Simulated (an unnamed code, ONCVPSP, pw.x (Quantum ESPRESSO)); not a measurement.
# pw.x on bcc Co: one setting changed

Potential: optimised norm-conserving Vanderbilt (ONCV), ONCVPSP 4.0.1.1 (patched build), PBE; core [Ne], reference 3s2 3p6 3d7 4s2; waves: 3s+4s: rc 1.10 bohr, ncon 4, nbas 9, qcut 12.6 1/bohr, 2 projectors; 3p: rc 1.20 bohr, ncon 3, nbas 7, qcut 9.1 1/bohr, 2 projectors, debl 3.2 Ha; 3d: rc 1.50 bohr, ncon 3, nbas 8, qcut 10.9 1/bohr, 1 projector; local part: polynomial inside 0.85 bohr (lpopt 3, dvloc0 4 Ha); core correction: Teter function, fcfact 4.5, rcfact 1.15.

The reference run (k-mesh 17³, cutoffs 145/580 Ry, Fermi–Dirac 0.01 Ry, mixing_beta 0.4, conv_thr 1e-9, no spin) gives 1.01 GPa at 10.618 Å³/atom, where all-electron LAPW gives -0.22 GPa. This run, with its own iteration cap, changes tot_charge to 3, a wrong or extreme entry chosen on purpose.

```
&control
  calculation='scf', prefix='x', pseudo_dir='./', outdir='./tmp', tstress=.true., disk_io='none'
/
&system
  ibrav=0, nat=1, ntyp=1, ecutwfc=145, ecutrho=580, nbnd=17,
  occupations='smearing', smearing='fd', degauss=0.01, tot_charge=3
/
&electrons
  conv_thr=1e-09, mixing_beta=0.4, electron_maxstep=70
/
ATOMIC_SPECIES
Co 1.0 Co.UPF
CELL_PARAMETERS angstrom
  -1.38461036 1.38461036 1.38461036
  1.38461036 -1.38461036 1.38461036
  1.38461036 1.38461036 -1.38461036
ATOMIC_POSITIONS crystal
Co 0.0000 0.0000 0.0000
K_POINTS automatic
17 17 17 0 0 0
```

```bash
pw.x < Co.scf.in > Co.scf.out
```

**Question.** How does the run end?

**Answer.** It converges in 16 iterations; the free energy moves by -51.79 eV/atom and the pressure by -1036.64 GPa. The cell is charged against a uniform background, so energy and pressure depend on the zero of the potential and are not those of the crystal.

```
Message from routine setup:
     using ibrav=0 with symmetry is DISCOURAGED, use correct ibrav instead
     lattice parameter (alat)  =       4.5320  a.u.
     unit-cell volume          =      71.6538 (a.u.)^3
     number of electrons       =        14.00
     number of Kohn-Sham states=           17
     kinetic-energy cutoff     =     145.0000  Ry
     charge density cutoff     =     580.0000  Ry
     scf convergence threshold =      1.0E-09
     Exchange-correlation= PBE
     number of k points=   165  Fermi-Dirac smearing, width (Ry)=  0.0100
     iteration #  1     ecut=   145.00 Ry     beta= 0.40
     total energy              =    -292.66907574 Ry
     estimated scf accuracy    <       5.12277912 Ry
     iteration #  2     ecut=   145.00 Ry     beta= 0.40
     total energy              =    -292.85210366 Ry
     estimated scf accuracy    <       0.47108328 Ry
     iteration #  3     ecut=   145.00 Ry     beta= 0.40
     total energy              =    -292.95962040 Ry
     estimated scf accuracy    <       0.06307789 Ry
     [... 10 iterations left out ...]
     iteration # 14     ecut=   145.00 Ry     beta= 0.40
     total energy              =    -292.98594905 Ry
     estimated scf accuracy    <       0.00000293 Ry
     iteration # 15     ecut=   145.00 Ry     beta= 0.40
     total energy              =    -292.98594932 Ry
     estimated scf accuracy    <          1.9E-09 Ry
     iteration # 16     ecut=   145.00 Ry     beta= 0.40
     the Fermi energy is    15.0582 ev
!    total energy              =    -292.98594932 Ry
     estimated scf accuracy    <          1.4E-10 Ry
     smearing contrib. (-TS)   =      -0.02136239 Ry
     The total energy is F=E-TS. E is the sum of the following terms:
     one-electron contribution =    -132.35690881 Ry
     hartree contribution      =      70.81986893 Ry
     xc contribution           =     -30.44825187 Ry
     ewald contribution        =    -200.97929519 Ry
     convergence has been achieved in  16 iterations
          total   stress  (Ry/bohr**3)                   (kbar)     P=   -10356.23
     Message from routine punch:
     Nothing written, as per user request (disk_io='none')
```

The run took about 3.5 min on one core of a shared host (Neoverse-N1, 64 threads, 124 GiB, load 61).

Quantum ESPRESSO was version 7.5.
